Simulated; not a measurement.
## NiAs-type TiSe

Method: PBE, scalar-relativistic; collinear spin; PAW, 420 eV, 12×12×6 k-mesh, Gaussian smearing of 0.05 eV; PAW files: the program's generated set soft_2.

```
Ti Se
1.0
     3.41589    0.00000    0.00000
    -1.70795    2.95825    0.00000
     0.00000    0.00000    6.82258
Ti Se
2 2
Direct
  0.00000 0.00000 0.00000
  0.00000 0.00000 0.50000
  0.33333 0.66667 0.25000
  0.66667 0.33333 0.75000
```

The Crystallography Open Database holds a cell of this formula and space group, from which this one stands far in volume, proportions or bonds. The database's entry of this formula in the relaxed cell's space group, P6_3/mmc, has axes of 3.559 × 3.559 × 6.220 Å and 17.06 Å³/atom (1963), the relaxed one 3.416 × 3.416 × 6.823 Å and 17.24.

Magnetic state: non-magnetic, site spin moments none.

The cell above was scaled in volume, and shape and atoms were relaxed at each volume within its symmetry. Energies are counted from the cell above.

The cell is relaxed to zero pressure at this level.

| V (Å³/atom) | ΔE (meV/atom) | P (GPa) |
| --- | --- | --- |
| 16.29 | 19.6 | 7.0 |
| 16.55 | 10.1 | 4.9 |
| 16.89 | 2.4 | 2.3 |
| 17.24 | 0.0 | 0.0 |
| 17.58 | 2.3 | -2.1 |
| 17.93 | 8.8 | -3.9 |
| 18.44 | ? | ? |
| 18.96 | 49.7 | -8.4 |

(1) Fill in the withheld row.

(2) What do the points give for the equilibrium volume, the bulk modulus and its pressure derivative (third-order Birch–Murnaghan)?

Answers:

(1) ΔE (meV/atom): 25.6, P (GPa): -6.4.

(2) V0 = 17.23 Å³/atom, B0 = 110 GPa, B0′ = 4.5.

B0·V0 = 109.5 GPa × 17.23 Å³ = 11.78 eV/atom sets the scale: near the minimum ΔE ≈ ½ B0 V0 x², with x = V/V0 − 1, and a pressure of 1.1 GPa squeezes the volume by about 1 %. At the ends of the curve: x = −5.5 % predicts 17.7 meV/atom and the run gives 19.6; x = +10.0 % predicts 59.1 meV/atom and the run gives 49.7. The curve is steeper than the parabola on the compressed side and flatter on the expanded side: the bulk modulus rises with pressure. The run is a metal.

Run times: 8 of the runs behind this (inputs of 4 atoms) took 33 to 42 s of wall time each (median 36 s), on 2 threads of Arm Neoverse V2. Launch command: `dft run input.yaml --threads 2 --pin off --max-ram 2662MiB --backend cpu --events-out ev --progress --plain --runs-dir out`. The hosts were shared, and the program was a development build.
